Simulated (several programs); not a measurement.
## Many methods on one cell: CsBr (wurtzite)

Wurtzite CsBr (no longer in that coordination), relaxed with r2SCAN in the unnamed code, was computed with several methods. Space group P6_3/mmc (No. 194), hexagonal; a = 6.216 Å, c = 7.262 Å in the conventional setting, 60.75 Å³ an atom. Around Cs lie 5 Br at 3.59–3.63 Å; around Br lie 5 Cs at 3.59–3.63 Å. These are computed values for a spin-unpolarised cell that may be hypothetical; none is a measurement.

```
Cs Br
1.0
     6.21573    0.00000    0.00000
    -3.10786    5.38298    0.00000
     0.00000    0.00000    7.26210
Cs Br
2 2
Direct
  0.33333 0.66667 0.93749
  0.66667 0.33333 0.43749
  0.33333 0.66667 0.43751
  0.66667 0.33333 0.93751
```

Gaps and times are for a single point on this cell; volume and bulk modulus come from each method's own relaxation or energy curve at fixed shape, which is too stiff where a cell has free coordinates or axes. Times are rough, from shared hosts (Arm Neoverse N1; Arm Neoverse V1; Arm Neoverse V2), and each method has its own mesh and cell size. A dagger marks a closed or tiny gap in a crystal that DFT finds insulating: a failure of the method or a wrong SCF state. A double dagger marks a value from a curve with shape and coordinates held. PM6 (MOPAC), PM7 (MOPAC), GFN1-xTB (tblite), GFN2-xTB (tblite) treat a cluster of cells at its zone centre, which samples few k points: where these miss a band edge, the gap comes out too large for that reason alone. Gaps from k meshes are read at a limited set of points (mesh, symmetry points, PBE's band edges), so each method's own least gap may be somewhat smaller. Force fields have no electrons; where one was fitted to this phase, its volume and modulus reflect the fit. xTB and the PM methods were fitted mostly to molecules, and can miss a solid's gap by electronvolts. Minimal bases can be far off for gaps. Times of the plane-wave ladder aren't listed, since it ran on unlike processors and cards. G0W0 is at finite bands, cutoff and mesh. d marks a direct gap, i an indirect one (no mark: not told apart), a dash a value that wasn't computed or didn't pass its checks.

```
                              method              kind  gap (eV)  own volume (Å³/atom)  bulk modulus (GPa)  atoms computed  processor time
                              PBEsol         semilocal         –                 57.64                   –               4               –
                 ffield.eim (LAMMPS)       force field         –                     –                   –               4               –
                         PM7 (MOPAC)    semi-empirical      9.12                     –                   –         cluster               –
                         PM6 (MOPAC)    semi-empirical     10.16                     –                   –         cluster               –
                   GFN1-xTB (tblite)     tight binding     0.01†                     –                   –         cluster               –
                   GFN2-xTB (tblite)     tight binding      6.20                     –                   –         cluster               –
light PBE (260 eV and a coarse mesh)  light plane-wave    4.08 d                     –                   –               4           1.8 s
                                 PBE         semilocal    4.07 d                 61.76                  8‡               4               –
                      PBE/SZV (CP2K)       small basis    2.67 d                66.16‡                  9‡               4               –
                     PBE/DZVP (CP2K)       small basis    4.22 d                62.23‡                  9‡               4               –
                              r2SCAN         semilocal    4.66 d                 60.75                  9‡               4               –
                                 LDA         semilocal    3.83 d                     –                   –               4               –
                             PBE+SOC         semilocal    3.96 i                     –                   –               4               –
              PBE/single zeta (GPAW)       small basis    3.92 d                     –                   –               4               –
  G0W0@PBE (140 eV screening cutoff)         many-body      6.61                     –                   –               4               –
```

Against r2SCAN (4.66 eV) and with closed or daggered gaps left aside, the nearest gap at the points sampled is that of PBE/DZVP (CP2K) (-0.44 eV) and the farthest that of PM6 (MOPAC) (+5.50 eV). r2SCAN is only a yardstick of convenience: semilocal gaps usually lie below measured ones, which GLLB-SC and hybrids aim to mend.

Volumes against r2SCAN's: PBEsol -5.1 %, PBE +1.7 %.

Runs without a result: GLLB-SC (GPAW) (single point).

Only the rows marked +SOC include spin-orbit coupling.
